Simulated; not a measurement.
Theory: DFT PBE, scalar-relativistic, plane waves, PAW. All cells share a 420 eV cutoff and Γ-centred k meshes spaced about 0.3 Å⁻¹ or finer (0.25 for metals, 2π included). No spin polarisation.

This relaxed SiSn5 cell comes from a structure search over trial cells.

```cif
data_structure
_symmetry_space_group_name_H-M 'P-3m1'
_symmetry_Int_Tables_number 164
_cell_length_a 4.5684
_cell_length_b 4.5684
_cell_length_c 22.5031
_cell_angle_alpha 90.000
_cell_angle_beta 90.000
_cell_angle_gamma 120.000
_cell_volume 406.72
loop_
_atom_site_label
_atom_site_type_symbol
_atom_site_symmetry_multiplicity
_atom_site_Wyckoff_symbol
_atom_site_fract_x
_atom_site_fract_y
_atom_site_fract_z
_atom_site_occupancy
Si1 Si 2 d 0.33333 0.66667 0.01278 1
Sn1 Sn 2 d 0.33333 0.66667 0.12988 1
Sn2 Sn 2 c 0.00000 0.00000 0.82401 1
Sn3 Sn 2 c 0.00000 0.00000 0.69678 1
Sn4 Sn 2 d 0.66667 0.33333 0.34947 1
Sn5 Sn 2 d 0.66667 0.33333 0.47686 1
```

**Question.** Is this structure dynamically stable?

**Answer.** As far as tested, yes. The phonons on a 2×2×1 q mesh of the computed 12-atom cell show no imaginary mode. (Phonon run: 12×12×2 k mesh, Gaussian smearing of 0.10 eV.) After random moves of the atoms it relaxes back. The optical modes at Γ run from 24 to 329 cm⁻¹. Around Si lie 1 Sn at 2.64 Å and 3 Si at 2.70 Å; Sn on its first site has 1 Si at 2.64 Å and 3 Sn at 2.83 Å; around Sn on its second site lie 4 Sn at 2.83–2.86 Å; Sn on its third site has 4 Sn at 2.84–2.86 Å; 2 more sites not described.

Phonons of metals hang on the k mesh and the smearing.

Wall time of the runs, where recorded: PBE cell relaxation (12 atoms), 2.1 min on one thread; PBE phonon run, 43 min on 3 threads. They ran on AMD EPYC 9R45 (Zen 5). Launch command of the longer: `dft run input.yaml --threads 3 --pin off --max-ram 7680MiB --backend cpu --events-out ev --progress --plain --runs-dir out`. The times give a sense of scale, and aren't a controlled comparison. The hosts were shared with other jobs. The program was a development build.
